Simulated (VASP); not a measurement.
# VASP inputs for RbCl (rocksalt)

INCAR

```
LREAL = .FALSE.
LASPH = .TRUE.
ENCUT = 520
EDIFF = 1E-7
LCHARG = .TRUE.
ISIF = 2
LELF = .TRUE.
NBANDS = 15
GGA = CA
ISMEAR = 0
NSW = 0
NELM = 120
PREC = Accurate
IBRION = -1
LWAVE = .FALSE.
SIGMA = 0.01
```

KPOINTS

```
KPOINTS created by Atomic Simulation Environment
0
Gamma
6 6 6
0 0 0
```

KPOINTS_OPT

```
special points
6
Reciprocal
0.0000000000 0.0000000000 0.0000000000 1
0.5000000000 0.0000000000 0.5000000000 1
0.5000000000 0.2500000000 0.7500000000 1
0.3750000000 0.3750000000 0.7500000000 1
0.5000000000 0.5000000000 0.5000000000 1
0.6250000000 0.2500000000 0.6250000000 1
```

POSCAR

```
Rb Cl
 1.0000000000000000
     0.0000000000000000    3.3058128383003114    3.3058128383003114
     3.3058128383003114    0.0000000000000000    3.3058128383003114
     3.3058128383003114    3.3058128383003114    0.0000000000000000
 Rb  Cl
   1   1
Cartesian
 -0.0000000000000000 -0.0000000000000000  0.0000000000000000
  3.3058128383003109  3.3058128383003109  3.3058128383003109
```

VASP ran with the recommended LDA PAW datasets (16 valence electrons in the cell).

What does this run give?

gap between bands v and c 4.52 eV; least direct gap 4.52 eV; pressure -1.8 GPa.

Band v is the last that the valence electrons fill when counted band by band, and c is the next. Levels in eV from the top of v:

| point | v−1 | v | c | c+1 |
| --- | --- | --- | --- | --- |
| Γ | 0.00 | 0.00 | 4.52 | 7.70 |
| X | -0.11 | -0.11 | 5.86 | 7.65 |
| W | -0.26 | -0.26 | 7.31 | 7.31 |
| K | -0.30 | -0.23 | 6.59 | 8.30 |
| L | -0.35 | -0.35 | 7.30 | 7.58 |

Cost: the LDA single point behind this (2 atoms in its input) took 22 s on one MPI rank of Intel Xeon Platinum 8488C. The command was `mpirun -np 1 vasp_std`. The host was shared with other jobs, which can slow a run.
